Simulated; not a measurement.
Ga2SbAs, ordered on the zincblende lattice (Pmn2_1) with 8 atoms a cell: a relaxation of cell and atoms in a plane-wave code (r2SCAN). It starts from the PBE minimum.

```yaml
crystal:
  lattice:
    - [4.2342689865, 0.0, 0.0]
    - [0.0, 8.4741124681, 0.0]
    - [0.0, 0.0, 5.963655704]
  atoms:
    - { symbol: As, position: [0.0, 0.3837802572, -0.0008862707] }
    - { symbol: Ga, position: [0.5, 0.3870461255, 0.2338692418] }
    - { symbol: As, position: [0.5, 0.6162197428, 0.4991137293] }
    - { symbol: Ga, position: [0.0, 0.6129538745, 0.7338692418] }
    - { symbol: Sb, position: [0.0, 0.8689635985, -0.0002655037] }
    - { symbol: Ga, position: [0.5, 0.8605399695, 0.2672825325] }
    - { symbol: Sb, position: [0.5, 0.1310364015, 0.4997344963] }
    - { symbol: Ga, position: [0.0, 0.1394600305, 0.7672825325] }
kpoints:
  mp_grid: { grid: [6, 4, 4] }
hamiltonian:
  xc: r2scan
scf:
  occupations: { method: fermi_dirac, width: 0.02 }
relax:
  f_tol: 0.005
  cell: {}
output:
  write_density: true
  write_potential: true
  elf: true
  volumetric_format: npy
```

The trajectory has 5 recorded frames, each with positions in Å and forces in eV/Å. Some frames, the last among them, repeat a geometry solved again on a basis re-selected at its cell; pressure is positive in compression.

Step 1: energy 0.0 meV/atom from step 1, largest force component 0.044 eV/Å, pressure -2.29 GPa
```xyz
8
Lattice="4.2343 0.0000 0.0000 0.0000 8.4741 0.0000 0.0000 0.0000 5.9637" Properties=species:S:1:pos:R:3:forces:R:3 pbc="T T T"
As    0.0000    3.2522   -0.0053    0.0000    0.0005   -0.0356
Ga    2.1171    3.2799    1.3947    0.0000    0.0112    0.0246
As    2.1171    5.2219    2.9765    0.0000   -0.0005   -0.0356
Ga    0.0000    5.1942    4.3765    0.0000   -0.0112    0.0246
Sb    0.0000    7.3637   -0.0016    0.0000   -0.0124    0.0445
Ga    2.1171    7.2923    1.5940    0.0000   -0.0140   -0.0334
Sb    2.1171    1.1104    2.9802    0.0000    0.0124    0.0445
Ga    0.0000    1.1818    4.5758    0.0000    0.0140   -0.0334
```

Step 2: energy -6.4 meV/atom from step 1, largest force component 0.155 eV/Å, pressure +0.94 GPa
```xyz
8
Lattice="4.1637 0.0000 0.0000 0.0000 8.3085 0.0000 0.0000 0.0000 5.8534" Properties=species:S:1:pos:R:3:forces:R:3 pbc="T T T"
As    0.0000    3.1810   -0.0048    0.0000    0.0004   -0.0059
Ga    2.0818    3.1996    1.3789    0.0000    0.1520   -0.1026
As    2.0818    5.1275    2.9219    0.0000   -0.0004   -0.0059
Ga    0.0000    5.1089    4.3056    0.0000   -0.1520   -0.1026
Sb    0.0000    7.2230    0.0027    0.0000    0.0090   -0.0218
Ga    2.0818    7.1674    1.5499    0.0000   -0.1546    0.1302
Sb    2.0818    1.0855    2.9294    0.0000   -0.0090   -0.0218
Ga    0.0000    1.1410    4.4765    0.0000    0.1546    0.1302
```

Step 3: energy -8.4 meV/atom from step 1, largest force component 0.019 eV/Å, pressure -0.07 GPa
```xyz
8
Lattice="4.1775 0.0000 0.0000 0.0000 8.3626 0.0000 0.0000 0.0000 5.8825" Properties=species:S:1:pos:R:3:forces:R:3 pbc="T T T"
As    0.0000    3.2131   -0.0052    0.0000   -0.0062   -0.0021
Ga    2.0887    3.2390    1.3721    0.0000   -0.0076    0.0083
As    2.0887    5.1495    2.9360    0.0000    0.0062   -0.0021
Ga    0.0000    5.1236    4.3133    0.0000    0.0076    0.0083
Sb    0.0000    7.2624   -0.0012    0.0000    0.0140    0.0131
Ga    2.0887    7.1945    1.5755    0.0000    0.0124   -0.0193
Sb    2.0887    1.1002    2.9400    0.0000   -0.0140    0.0131
Ga    0.0000    1.1681    4.5168    0.0000   -0.0124   -0.0193
```

Step 4: energy -8.4 meV/atom from step 1, largest force component 0.005 eV/Å, pressure -0.01 GPa
```xyz
8
Lattice="4.1800 0.0000 0.0000 0.0000 8.3557 0.0000 0.0000 0.0000 5.8792" Properties=species:S:1:pos:R:3:forces:R:3 pbc="T T T"
As    0.0000    3.2088   -0.0044    0.0000    0.0015   -0.0043
Ga    2.0900    3.2346    1.3728    0.0000   -0.0015    0.0048
As    2.0900    5.1469    2.9352    0.0000   -0.0015   -0.0043
Ga    0.0000    5.1211    4.3124    0.0000    0.0015    0.0048
Sb    0.0000    7.2596    0.0001    0.0000   -0.0044   -0.0024
Ga    2.0900    7.1894    1.5711    0.0000   -0.0016    0.0019
Sb    2.0900    1.0961    2.9397    0.0000    0.0044   -0.0024
Ga    0.0000    1.1663    4.5107    0.0000    0.0016    0.0019
```

Step 5: energy -8.2 meV/atom from step 1, largest force component 0.005 eV/Å, pressure -0.02 GPa
```xyz
8
Lattice="4.1800 0.0000 0.0000 0.0000 8.3557 0.0000 0.0000 0.0000 5.8792" Properties=species:S:1:pos:R:3:forces:R:3 pbc="T T T"
As    0.0000    3.2088   -0.0044    0.0000    0.0015   -0.0043
Ga    2.0900    3.2346    1.3728    0.0000   -0.0015    0.0048
As    2.0900    5.1469    2.9352    0.0000   -0.0015   -0.0043
Ga    0.0000    5.1211    4.3124    0.0000    0.0015    0.0048
Sb    0.0000    7.2596    0.0001    0.0000   -0.0044   -0.0024
Ga    2.0900    7.1894    1.5711    0.0000   -0.0016    0.0020
Sb    2.0900    1.0961    2.9397    0.0000    0.0044   -0.0024
Ga    0.0000    1.1663    4.5107    0.0000    0.0016    0.0020
```

The walk took 4 steps, besides SCFs solved again on a fresh basis, and changed the volume by -4.0 %. The last SCF, on a fresh basis, lies 8.2 meV an atom below the first. At the end: space group Pmn2_1 (No. 31), orthorhombic; a = 4.180 Å, b = 8.356 Å, c = 5.879 Å in the conventional setting, 25.67 Å³ an atom. Around As lie 4 Ga at 2.46–2.50 Å; around Ga lie 3 As at 2.47–2.50 Å and 1 Sb at 2.65 Å; around Sb lie 4 Ga at 2.62–2.65 Å; around Ga lie 1 As at 2.46 Å and 3 Sb at 2.62–2.64 Å.

Command: `dft run input.yaml --threads 4 --pin off --max-ram 6451MiB --backend cpu --events-out ev --progress --plain --runs-dir out`. It took 110 s on 4 threads of Arm Neoverse V2, with other jobs on the host; peak host memory 1.2 GiB.

(Calculated; spin-unpolarised; the phase may be known or hypothetical.)
